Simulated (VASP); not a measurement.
# CeO (Fm-3m) in VASP: further runs, part 2 of 2

VASP 6.6.1.

## Step 5: Single point, PBE+U, collinear spin, random start

File INCAR:

```
SYSTEM = CeO
ALGO = Fast
EDIFF = 1E-6
ENCUT = 520
GGA = PE
ISIF = 2
ISMEAR = 0
ISPIN = 2
LASPH = .TRUE.
LCHARG = .FALSE.
LDAU = .TRUE.
LDAUJ = 0 0
LDAUL = 3 -1
LDAUPRINT = 1
LDAUTYPE = 2
LDAUU = 6 0
LMAXMIX = 6
LORBIT = 11
LREAL = .FALSE.
LWAVE = .FALSE.
MAGMOM = -0.48 0
NBANDS = 20
NELM = 100
PREC = Accurate
SIGMA = 0.05
```

File KPOINTS:

```
k-points
0
G
  7 7 7
  0 0 0
```

File POSCAR:

```
CeO
1.0
    0.0000000000      2.4259607300      2.4259607300
    2.4259607300      0.0000000000      2.4259607300
    2.4259607300      2.4259607300      0.0000000000
Ce O
1 1
Direct
    0.5000000000      0.5000000000      0.5000000000
    0.0000000000      0.0000000000      0.0000000000
```

Potentials or basis: VASP PAW PBE potentials, release 64 (Ce, O).

On the command line:

```sh
cat potpaw_PBE.64/Ce/POTCAR potpaw_PBE.64/O/POTCAR > POTCAR
mpirun -np 1 vasp_std > vasp.out
```

OUTCAR:

```text
SYSTEM = CeO
   EDIFF = 1E-6
   ENCUT = 520
   GGA = PE
   ISIF = 2
   ISMEAR = 0
   ISPIN = 2
   LASPH = .TRUE.
   LORBIT = 11
   LREAL = .FALSE.
   NELM = 100
   PREC = Accurate

 ion  position               nearest neighbor table
   1  0.500  0.500  0.500-   2 2.43   2 2.43   2 2.43   2 2.43   2 2.43   2 2.43
   2  0.000  0.000  0.000-   1 2.43   1 2.43   1 2.43   1 2.43   1 2.43   1 2.43

  LATTYP: Found a face centered cubic cell.
 ALAT       =     4.8519214600

  Lattice vectors:

 A1 = (   0.0000000000,   2.4259607300,   2.4259607300)
 A2 = (   2.4259607300,   0.0000000000,   2.4259607300)
 A3 = (   2.4259607300,   2.4259607300,   0.0000000000)

Analysis of symmetry for initial positions (statically):
=====================================================================
 Subroutine PRICEL returns:
 Original cell was already a primitive cell.

 Routine SETGRP: Setting up the symmetry group for a
[... 705 lines left out ...]
      5      -6.1278      1.00000
      6       6.4097      1.00000
[... 449 lines left out ...]
     19      17.9880      0.00000
     20      19.0209      0.00000

------------------------ aborting loop because EDIFF is reached ----------------------------------------

  FORCE on cell =-STRESS in cart. coord.  units (eV):
  Direction    XX          YY          ZZ          XY          YZ          ZX
  --------------------------------------------------------------------------------------
  -------------------------------------------------------------------------------------
  Total        3.5838734      3.5838734      3.5838734      0.0000000      0.0000000      0.0000000
  in kB      201.0860504    201.0860504    201.0860504      0.0000000      0.0000000      0.0000000
  external PRESSURE =     201.0860504 kB  Pullay stress =       0.0000000 kB

 VOLUME and BASIS-vectors are now :
 -----------------------------------------------------------------------------
  energy-cutoff  :      520.00
  volume of cell :       28.55
      direct lattice vectors                 reciprocal lattice vectors
     0.000000000  2.425960730  2.425960730    -0.206103913  0.206103913  0.206103913
     2.425960730  0.000000000  2.425960730     0.206103913 -0.206103913  0.206103913
     2.425960730  2.425960730  0.000000000     0.206103913  0.206103913 -0.206103913

 POSITION                                       TOTAL-FORCE (eV/Angst)
 -----------------------------------------------------------------------------------
      2.42596      2.42596      2.42596        -0.000000     -0.000000     -0.000000
      0.00000      0.00000      0.00000         0.000000      0.000000      0.000000
 -----------------------------------------------------------------------------------
    total drift:                                0.000000      0.000000      0.000000

  FREE ENERGIE OF THE ION-ELECTRON SYSTEM (eV)
  ---------------------------------------------------
  free  energy   TOTEN  =       -13.9761170950 eV

  energy  without entropy=      -13.9760521232  energy(sigma->0) =      -13.97608461

 total charge

# of ion       s       p       d       f       tot
--------------------------------------------------
    1        2.009   5.743   1.194   0.869   9.814
    2        1.570   3.473   0.000   0.000   5.043
--------------------------------------------------
tot          3.578   9.216   1.194   0.869  14.857

 magnetization (x)

# of ion       s       p       d       f       tot
--------------------------------------------------
    1        0.000  -0.000   0.000  -0.000  -0.000
    2        0.000   0.000   0.000   0.000   0.000
--------------------------------------------------
tot          0.000  -0.000   0.000  -0.000  -0.000
```

OSZICAR:

```text
N       E                     dE             d eps       ncg     rms          rms(c)
DAV:   1     0.136310315170E+03    0.13631E+03   -0.73544E+03  1744   0.114E+03
DAV:   2    -0.319523775122E+01   -0.13951E+03   -0.11332E+03  1692   0.220E+02
DAV:   3    -0.166605730792E+02   -0.13465E+02   -0.13099E+02  1796   0.787E+01
DAV:   4    -0.173869418643E+02   -0.72637E+00   -0.72393E+00  2772   0.134E+01
[... 50 lines left out ...]
RMM:  55    -0.139761125137E+02   -0.14587E-05   -0.15086E-05   978   0.945E-03    0.189E-02
RMM:  56    -0.139761139866E+02   -0.14729E-05   -0.11960E-05  1170   0.977E-03    0.201E-02
RMM:  57    -0.139761151539E+02   -0.11672E-05   -0.11509E-05   947   0.845E-03    0.206E-02
RMM:  58    -0.139761161774E+02   -0.10235E-05   -0.97549E-06  1023   0.817E-03    0.209E-02
RMM:  59    -0.139761170950E+02   -0.91761E-06   -0.90105E-06   866   0.763E-03
   1 F= -.13976117E+02 E0= -.13976085E+02  d E =-.649718E-04  mag=    -0.0000
```

stdout:

```text
POSCAR found type information on POSCAR CeO
 POSCAR found :  2 types and       2 ions
 scaLAPACK will be used
 LDA part: xc-table for (Slater+PW92), standard interpolation
 POSCAR, INCAR and KPOINTS ok, starting setup
 FFT: planning ... GRIDC
 FFT: planning ... GRID_SOFT
 FFT: planning ... GRID
 WAVECAR not read
 entering main loop
WARNING in EDDRMM: call to ZHEGV failed, returncode =   6  3     17
WARNING in EDDRMM: call to ZHEGV failed, returncode =   8  4     19
```

Wall time 74 s (1 thread of Intel Xeon 6975P-C (Granite Rapids), shared host); peak memory 0.2 GiB.

Results:

* Free energy: -13.9761 eV
* Pressure: 20.1 GPa
* Band gap on the k mesh: 0.20 eV, indirect (least direct gap 0.77 eV)
* Net moment: 0.00 μB per cell
* Valence electrons inside the program's atomic spheres: Ce 9.81; O 5.04

Levels at points of the mesh, in eV from the valence-band top:
Spin up:
| k point | band 7 | band 8 | band 9 | band 10 | band 11 | band 12 |
| --- | --- | --- | --- | --- | --- | --- |
| (0.00, 0.00, 0.00) | -5.16 | -5.16 | -0.59 | 0.22 | 0.22 | 0.22 |
Spin down:
```
           k point  band 6  band 7  band 8  band 9  band 10  band 11  band 12  band 13
(0.00, 0.00, 0.00)   -5.16   -5.16   -5.16   -0.59     0.22     0.22     0.22     1.15
```

Eigenvalues of the final occupation matrices:
```csv
site,spin,trace,eigenvalues
site 1 f,1,0.44,0.01 0.01 0.01 0.04 0.04 0.04 0.27
site 1 f,2,0.44,0.01 0.01 0.01 0.04 0.04 0.04 0.27
```

Caveat: the magnetic or orbital state may not be the lowest; spin-orbit coupling is left out, which moves the levels of the heavy elements; an odd mesh through Γ misses points on the zone boundary, where band edges often lie. The state reached can hang on the start; a lower one may exist.

## Step 6: Single point, PBE+U, collinear spin, ferromagnetic start

File INCAR:

```
PREC = Accurate
ENCUT = 520
EDIFF = 1E-6
ISMEAR = 0
SIGMA = 0.05
LREAL = F
LASPH = T
NELM = 100
ALGO = Normal
ISIF = 2
LWAVE = F
LCHARG = T
ISPIN = 2
MAGMOM = 1 0
LORBIT = 11
NUPDOWN = 3
LMAXMIX = 6
LDAU = T
LDAUTYPE = 2
LDAUL = 3 -1
LDAUU = 6 0
LDAUJ = 0 0
LDAUPRINT = 1
GGA = PE
LELF = T
LVHAR = T
```

File KPOINTS:

```
regular mesh
0
Gamma
  7 7 7
```

POSCAR is that of step 5.

Potentials or basis: VASP PAW PBE potentials, release 64 (Ce, O).

On the command line:

```sh
cat potpaw_PBE.64/Ce/POTCAR potpaw_PBE.64/O/POTCAR > POTCAR
mpirun -np 1 vasp_std > vasp.out
```

Run time: 19 s. Hardware: 1 thread of Intel Xeon 6975P-C (Granite Rapids), shared host; peak memory 0.19 GiB.

It converged, with:

| Item | Value |
| --- | --- |
| Free energy | -10.2100 eV |
| Pressure | 35.6 GPa |
| Net moment | 3.00 μB per cell |
| Site moments | Ce +1.89; O +0.39 μB |
| Valence electrons inside the program's atomic spheres | Ce 10.08; O 4.99 |

Eigenvalues of the final occupation matrices:
| site | spin | trace | eigenvalues |
| --- | --- | --- | --- |
| site 1 f | 1 | 1.22 | 0.03 0.03 0.03 0.03 0.37 0.37 0.37 |
| site 1 f | 2 | 0.05 | 0.00 0.00 0.00 0.00 0.01 0.01 0.01 |

Caveat: the magnetic or orbital state may not be the lowest; the moment is held away from its start; the pressure on the cell as given is tens of GPa; spin-orbit coupling is left out, which moves the levels of the heavy elements; the total moment is fixed, so each spin has its own Fermi level.

## Step 7: Single point, r2SCAN+U, collinear spin, ferromagnetic start

File INCAR:

```
ALGO = Normal ; EDIFF = 1E-7
ENCUT = 520 ; ISIF = 2
ISMEAR = 0 ; ISPIN = 2
LASPH = True ; LCHARG = False
LDAU = True ; LDAUJ = 0 0
LDAUL = 3 -1 ; LDAUPRINT = 1
LDAUTYPE = 2 ; LDAUU = 8 0
LMAXMIX = 6 ; LMIXTAU = True
LORBIT = 11 ; LREAL = False
LWAVE = False ; MAGMOM = 1 0
METAGGA = R2SCAN ; NBANDS = 20
NELM = 150 ; PREC = Accurate
SIGMA = 0.05
```

File KPOINTS:

```
k-points
0
Gamma
  7 7 7
```

POSCAR is that of step 6.

On the command line:

```sh
cat potpaw_PBE.64/Ce/POTCAR potpaw_PBE.64/O/POTCAR > POTCAR
mpirun -np 1 vasp_std > vasp.out
```

It took 3 min on 1 thread of Intel Xeon 6975P-C (Granite Rapids), shared host; peak memory 0.22 GiB.

Results (log left out):

- Free energy: -39.7957 eV
- Pressure: 21.1 GPa
- Band gap on the k mesh: 0.15 eV, indirect (least direct gap 0.81 eV)
- Net moment: 0.00 μB per cell
- Valence electrons inside the program's atomic spheres: Ce 9.84; O 5.09

Levels at points of the mesh, in eV from the valence-band top:
Spin up:
```csv
k point,band 6,band 7,band 8,band 9,band 10,band 11,band 12,band 13
"(0.00, 0.00, 0.00)",-5.54,-5.54,-5.54,-0.66,0.15,0.15,0.15,1.37
```
Spin down:
| k point | band 5 | band 6 | band 7 | band 8 | band 9 | band 10 | band 11 | band 12 | band 13 | band 14 |
| --- | --- | --- | --- | --- | --- | --- | --- | --- | --- | --- |
| (0.00, 0.00, 0.00) | -18.79 | -5.54 | -5.54 | -5.54 | -0.66 | 0.15 | 0.15 | 0.15 | 1.37 | 2.81 |

Eigenvalues of the final occupation matrices:
```tsv
site	spin	trace	eigenvalues
site 1 f	1	0.40	0.01 0.01 0.01 0.03 0.03 0.03 0.28
site 1 f	2	0.40	0.01 0.01 0.01 0.03 0.03 0.03 0.28
```

Caveat: the magnetic or orbital state may not be the lowest; the PAW data sets were made with another functional, which shifts forces and pressure a little; spin-orbit coupling is left out, which moves the levels of the heavy elements; an odd mesh through Γ misses points on the zone boundary, where band edges often lie. The state reached can hang on the start; a lower one may exist.

## Step 8: Overview

```tsv
level	spin	U	fixed moment (μB)	supercell matrix	gap on the mesh (eV)	pressure (GPa)	moment (μB)
PBE+U	collinear, ferromagnetic start	Ce f U = 6 eV	-	-	0.20	20.1	0.00
PBE+U	collinear, antiferromagnetic start	Ce f U = 6 eV	-	[1, 1, 0, -1, 1, 0, 0, 0, 1]	none	20.3	0.00
PBE+U	collinear, zero start	Ce f U = 6 eV	-	-	0.20	20.2	0.00
PBE+U	collinear, random start	Ce f U = 6 eV	-	-	0.20	20.1	0.00
PBE+U	collinear, ferromagnetic start	Ce f U = 6 eV	3	-	-	35.6	3.00
r2SCAN+U	collinear, ferromagnetic start	Ce f U = 8 eV	-	-	0.15	21.1	0.00
```

Alike in all rows: task single point; potentials or basis VASP PAW PBE potentials, release 64 (Ce, O); cell as given; k mesh 7 × 7 × 7; cutoff (eV) 520; smearing gaussian 0.05 eV.

On the cell as given the gap runs from zero (PBE+U) to 0.20 eV (PBE+U). The pressure there spans 20.1 GPa (PBE+U) to 35.6 GPa (PBE+U); a positive pressure means that this level wants a larger cell, a negative one a smaller.

Caveats: the magnetic or orbital state may not be the lowest; spin-orbit coupling is left out, which moves the levels of the heavy elements; an odd mesh through Γ misses points on the zone boundary, where band edges often lie (some runs); the moment is held away from its start (some runs); the pressure on the cell as given is tens of GPa (some runs); the total moment is fixed, so each spin has its own Fermi level (some runs); the PAW data sets were made with another functional, which shifts forces and pressure a little (some runs).

Absolute energies hang on the potentials; compare differences alone.
